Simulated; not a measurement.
This run works on a generated trial structure, not on a known crystal.

Input and command of a plane-wave DFT calculation:

```yaml
crystal:
  lattice:
    - [5.0687191628, -2.855404861, -0.0432053431]
    - [5.0687191628, 2.855404861, -0.0432053431]
    - [-0.8706705448, 0.0, 5.1144709835]
  atoms:
    - { symbol: Ba, position: [0.6685268408, 0.6685268408, 0.7372056963] }
    - { symbol: Ba, position: [0.3314731592, 0.3314731592, 0.2627943037] }
    - { symbol: Ir, position: [0.0, 0.0, 0.0] }
    - { symbol: Ir, position: [0.0, 0.0, 0.5] }
    - { symbol: O, position: [0.156110094, 0.156110094, 0.8047615525] }
    - { symbol: O, position: [0.3114148689, 0.8481763359, 0.2790303679] }
    - { symbol: O, position: [0.6885851311, 0.1518236641, 0.7209696321] }
    - { symbol: O, position: [0.843889906, 0.843889906, 0.1952384475] }
    - { symbol: O, position: [0.8481763359, 0.3114148689, 0.2790303679] }
    - { symbol: O, position: [0.1518236641, 0.6885851311, 0.7209696321] }
basis:
  ecutwfc: 420
kpoints:
  mp_grid: { grid: [6, 6, 6] }
hamiltonian:
  xc: pbe
scf:
  occupations: { method: gaussian, width: 0.1 }
output:
  forces: true
  stress: true
  eigenvalues: true
relax:
  adjacent_minimum: "off"
  f_tol: 0.01
  max_steps: 30
  cell: { stress_tol: 0.1, fix: [volume] }
```

```bash
dft run input.yaml --threads 1 --pin off --max-ram 2560MiB --backend cpu --events-out ev --progress --plain --runs-dir out
```

Processor: Arm Neoverse V1, 1 thread, on a host shared with other jobs.

Q: How long does it run, and how much memory does it take?

A: About 4.6 min, peak memory 0.68 GiB. It solves 55 bands at 68 k points (after reduction by symmetry) with about 2883 plane waves, in 55 SCF iterations over 7 ionic steps.
